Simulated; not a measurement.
## Structure search: one NaTaO2 candidate

Theory: DFT PBE, scalar-relativistic, plane waves, PAW. Cutoff 420 eV, Gaussian smearing, Γ-centred meshes. Cell and atoms relax first on a coarse mesh and then on a finer one. In between, the cell is made exact in the group found at 0.06 Å. In metals the finer mesh still leaves noise of several meV/atom or more. The steps can't lower the symmetry of their start. No spin polarisation in the relaxation; trial moments died out in a coarse test.

Recipe of this trial structure of NaTaO2: random cell by space group and Wyckoff sites (P6/mmm, No. 191). Lengths were set from tabulated atomic sizes, so they are only a guess.

```
Na Ta O
1.0
     3.78213    0.00000    0.00000
    -1.89107    3.27542    0.00000
     0.00000    0.00000    5.36474
Na Ta O
1 1 2
Direct
  0.00000 0.00000 0.00000
  0.00000 0.00000 0.50000
  0.33333 0.66667 0.50000
  0.66667 0.33333 0.50000
```

The zero of energy is the elements' standard structures at the same level (O₂ as a molecule); no fitted shifts are applied.

Question: Where does the relaxation end?

Answer: The symmetry stays P6/mmm (No. 191). The volume per atom grows by 12.6 %, from 16.6 to 18.7 Å³. The shortest distance goes from 2.18 Å (Ta–O and O–O) to 2.13 Å (Ta–O and O–O). The ratio c/a of the conventional cell changes by a factor of 1.21. The energy falls by about 0.17 eV/atom (the start's value is from the coarse mesh). Conventional cell: a = 3.697 Å, c = 6.324 Å. Na has 2 Ta at 3.16 Å; around Ta lie 6 O at 2.13 Å and 2 Na at 3.16 Å; around O lie 3 Ta at 2.13 Å and 3 O at 2.13 Å.

```
Na Ta O
1.0
     3.69678    0.00000    0.00000
    -1.84839    3.20151    0.00000
     0.00000    0.00000    6.32411
Na Ta O
1 1 2
Direct
  0.00000 0.00000 0.00000
  0.00000 0.00000 0.50000
  0.33333 0.66667 0.50000
  0.66667 0.33333 0.50000
```

Question: Give its energy and gap.

Answer: The energy over the elements is −1.15 eV/atom and the gap on the 12×12×8 mesh of the 4-atom cell is 0 eV (a metal).

The last run used Gaussian smearing of 0.10 eV. These runs have no spin–orbit coupling, which can matter for Ta. Symmetry constrained the relaxation, so the result can be a saddle point. Another cell of NaTaO2 relaxed alike, in R-3m, lies 0.82 eV/atom lower, so this cell isn't the stable form at this level.

Wall-clock times with 4 atoms in the input, where recorded: PBE single point (2 runs), 2.2 to 8.1 s each; PBE cell relaxation (3 runs), 19 s to 3.5 min each. They ran on one thread of AMD EPYC 7R43 (Zen 3). Launch command: `dft run input.yaml --threads 1 --pin off --max-ram 2560MiB --backend cpu --events-out ev --progress --plain --runs-dir out`. Each time covers all that its run computed. The hosts were shared, so the times are rough. The program was a development build.
